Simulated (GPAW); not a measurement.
# CuO (Pm-3m) in GPAW: further runs, part 2 of 2

GPAW 26.7.0. The steps go on from the part before.

**4. Equation of state, rSCAN**

Contents of run.py:

```python
from ase.eos import EquationOfState
from ase.io import Trajectory, read
from ase.units import GPa
from gpaw import GPAW, PW

atoms = read('CuO.cif')

traj = Trajectory('eos.traj', 'w')
volumes, energies = [], []
for x in [0.94, 0.96, 0.98, 1.0, 1.02, 1.04, 1.06]:
    a = atoms.copy()
    a.set_cell(atoms.cell * x**(1 / 3), scale_atoms=True)
    calc = GPAW(mode=PW(800),
                xc='MGGA_X_RSCAN+MGGA_C_RSCAN',
                kpts={'size': (8, 8, 8), 'gamma': True},
                occupations={'name': 'fermi-dirac', 'width': 0.05},
                nbands=19,
                convergence={'density': 1e-05, 'energy': 1e-05},
                maxiter=150,
                txt=f'eos-{x:.2f}.txt')
    a.calc = calc
    energies.append(a.get_potential_energy(force_consistent=True))
    volumes.append(a.get_volume())
    p = -a.get_stress()[:3].mean() / GPa
    calc.write(f'eos-{x:.2f}.gpw')
    traj.write(a)
    print(f'{x:.2f} {volumes[-1]:10.4f} A^3 {energies[-1]:14.6f} eV {p:9.3f} GPa', flush=True)

v0, e0, B = EquationOfState(volumes, energies, eos='birchmurnaghan').fit()
print(f'V0 = {v0:.4f} A^3, E0 = {e0:.6f} eV, B0 = {B / GPa:.2f} GPa')
```

Contents of CuO.cif:

```cif
data_CuO
_cell_length_a 2.55255061
_cell_length_b 2.55255061
_cell_length_c 2.55255061
_cell_angle_alpha 90.00000000
_cell_angle_beta 90.00000000
_cell_angle_gamma 90.00000000
_space_group_name_H-M_alt 'Pm-3m'
_space_group_name_Hall '-P 4 2 3'
_space_group_IT_number 221
loop_
_space_group_symop_operation_xyz
'x,y,z'
'-x,-y,-z'
'-y,x,z'
'y,-x,-z'
'-x,-y,z'
'x,y,-z'
'y,-x,z'
'-y,x,-z'
'x,-y,-z'
'-x,y,z'
'-y,-x,-z'
'y,x,z'
'-x,y,-z'
'x,-y,z'
'y,x,-z'
'-y,-x,z'
'z,x,y'
'-z,-x,-y'
'z,-y,x'
'-z,y,-x'
'z,-x,-y'
'-z,x,y'
'z,y,-x'
'-z,-y,x'
'-z,x,-y'
'z,-x,y'
'-z,-y,-x'
'z,y,x'
'-z,-x,y'
'z,x,-y'
'-z,y,x'
'z,-y,-x'
'y,z,x'
'-y,-z,-x'
'x,z,-y'
'-x,-z,y'
'-y,z,-x'
'y,-z,x'
'-x,z,y'
'x,-z,-y'
'-y,-z,x'
'y,z,-x'
'-x,-z,-y'
'x,z,y'
'y,-z,-x'
'-y,z,x'
'x,-z,y'
'-x,z,-y'
loop_
_atom_site_label
_atom_site_type_symbol
_atom_site_symmetry_multiplicity
_atom_site_Wyckoff_symbol
_atom_site_fract_x
_atom_site_fract_y
_atom_site_fract_z
_atom_site_occupancy
Cu1 Cu 1 a 0.0000000000 0.0000000000 0.0000000000 1
O1 O 1 b 0.5000000000 0.5000000000 0.5000000000 1
```

Potentials or basis: GPAW PAW data sets (gpaw-data 1.2.1), pw.

Launch:

```console
OMP_NUM_THREADS=1 python run.py
```

What it wrote:

```text
__  _  _
 | _ |_)|_||  |
 |__||  | ||/\| - 26.7.0

Input parameters:
  mode=PW(ecut=800.0),
  convergence={'density': 1e-05, 'energy': 1e-05},
  kpts=MonkhorstPack(size=(8, 8, 8), gamma=True),
  maxiter=150,
  nbands=19,
  occupations=Occupations(name='fermi-dirac', width=0.05),
  xc=XC(name='MGGA_X_RSCAN+MGGA_C_RSCAN')

Diagonalizing LCAO Hamiltonian
Converting LCAO to pw mode
   .-----.
  /|     |
 * | O   |
 | .-----.
 |/     /
 Cu----*

Atoms  # Å, Bohr magnetons
|   | symbol |        x |        y |        z |    initial magnetic moments |
|---|--------|----------|----------|----------|-----------------------------|
| 0 |     Cu | 0.000000 | 0.000000 | 0.000000 | ( 0.0000,  0.0000,  0.0000) |
| 1 |      O | 1.250222 | 1.250222 | 1.250222 | ( 0.0000,  0.0000,  0.0000) |

Unit cell  # Å
| periodic |        x |        y |        z |  lengths |    angles |
|----------|----------|----------|----------|----------|-----------|
|      yes | 2.500443 | 0.000000 | 0.000000 | 2.500443 | 90.000000 |
|      yes | 0.000000 | 2.500443 | 0.000000 | 2.500443 | 90.000000 |
|      yes | 0.000000 | 0.000000 | 2.500443 | 2.500443 | 90.000000 |

Number of symmetries: 48
Symmetry operations  # r_c * U_cc + t_c -> r_c
|    | kind |            matrix            |
|----|------|------------------------------|
|  0 |  E   |  1, 0, 0,  0, 1, 0,  0, 0, 1 |
|  1 |  σ   |  1, 0, 0,  0, 1, 0,  0, 0,-1 |
|  2 |  σ   |  1, 0, 0,  0, 0, 1,  0, 1, 0 |
|  3 |  C4  |  1, 0, 0,  0, 0, 1,  0,-1, 0 |
|  4 |  C4  |  1, 0, 0,  0, 0,-1,  0, 1, 0 |
|  5 |  σ   |  1, 0, 0,  0, 0,-1,  0,-1, 0 |
|  6 |  σ   |  1, 0, 0,  0,-1, 0,  0, 0, 1 |
|  7 |  C2  |  1, 0, 0,  0,-1, 0,  0, 0,-1 |
[... 165 lines left out ...]

convergence criteria:
- Maximum integral of absolute [dens]ity change: 1e-05 electrons / valence electron
- Maximum [total energy] change in last 3 cyles: 1e-05 eV / valence electron
- Maximum integral of absolute [eigenst]ate change: 4e-08 eV^2 / valence electron
maximum number of iterations: 150

SCF iterations
|iter     | |      energy | eigst |  dens |
|---------|-|-------------|-------|-------|
|iter:   1| |  -33.282375 | -0.01 |       |
|iter:   2| |  -25.220169 | -1.32 | -0.89 |
|iter:   3| |  -24.095566 | -2.09 | -1.01 |
|iter:   4| |  -23.967418 | -2.44 | -1.34 |
|iter:   5| |  -23.973818 | -3.48 | -1.68 |
|iter:   6| |  -23.972809 | -3.05 | -1.82 |
|iter:   7| |  -23.973447 | -4.30 | -2.55 |
|iter:   8| |  -23.973491 | -5.96 | -3.22 |
|iter:   9| |  -23.973507c| -6.21 | -3.45 |
|iter:  10| |  -23.973508c| -7.74c| -3.97 |
|iter:  11| |  -23.973510c| -7.73c| -4.27 |
|iter:  12| |  -23.973510c| -8.43c| -5.42c|

Converged in 12 steps
Energy contributions relative to reference atoms: (reference = -47062.304142)

Energy contributions:
  Kinetic:          25.201704
  Coulomb:         -22.379352
  Zero:              0.204968
  External:          0.000000
  Xc:              -26.991853
  Entropy:          -0.017955
  Spinorbit:         0.000000
  ----------------------------
  Free energy:     -23.982487
  Extrapolated:    -23.973510

dipole moment: (-5.312670, -5.312670, -5.312670)  # |e|*Ang

Fermi level: 9.368
Eigenvalues  # (at kpt = [0.000, 0.000, 0.000])
| band index |      eig [eV] | occ [0-2] |
|------------|---------------|-----------|
|          0 |       -12.419 |     2.000 |
|          1 |         5.268 |     2.000 |
|          2 |         5.268 |     2.000 |
|          3 |         6.915 |     2.000 |
|          4 |         6.915 |     2.000 |
|          5 |         6.915 |     2.000 |
[... 9 lines left out ...]
|         15 |        46.370 |     0.000 |
|         16 |        46.504 |     0.000 |
|        ... |               |           |
|         18 |        46.508 |     0.000 |

No gap
No difference between direct/indirect transitions

Stress tensor  # eV/Ang^3
|         x |         y |         z |
|-----------|-----------|-----------|
| -0.199108 |  0.000000 |  0.000000 |
|  0.000000 | -0.199108 |  0.000000 |
|  0.000000 |  0.000000 | -0.199108 |

# Writing to eos-0.94.gpw (mode='')
```

stdout:

```text
0.94    15.6333 A^3     -23.982487 eV    31.901 GPa
0.96    15.9659 A^3     -24.043745 eV    24.940 GPa
0.98    16.2986 A^3     -24.091009 eV    18.694 GPa
1.00    16.6312 A^3     -24.125997 eV    13.097 GPa
1.02    16.9638 A^3     -24.150017 eV     8.084 GPa
1.04    17.2964 A^3     -24.164229 eV     3.592 GPa
1.06    17.6291 A^3     -24.169211 eV    -0.452 GPa
<dir> UserWarning: The minimum volume of your fit is not in your volumes.  You may not have a minimum in your dataset!
  warnings.warn(
V0 = 17.6714 A^3, E0 = -24.169326 eV, B0 = 201.73 GPa
```

What came out:

```
Equilibrium volume : 8.84 Å³/atom (rough: see the caveat)
Bulk modulus       : 202 GPa (rough)
```

Energy against volume, from the lowest point:
| volume (Å³/atom) | energy (meV/atom) |
| --- | --- |
| 7.817 | 93.36 |
| 7.983 | 62.73 |
| 8.149 | 39.10 |
| 8.316 | 21.61 |
| 8.482 | 9.60 |
| 8.648 | 2.49 |
| 8.815 | 0.00 |

Caveat: with this Cu data set, volumes or pressures lay over 1.5 % or 2 GPa off other programs in two to four cells of ten; the minimum lies near or beyond the end of the volumes run; the PAW data sets were made with another functional, which shifts forces and pressure a little; the run has no spin polarisation.
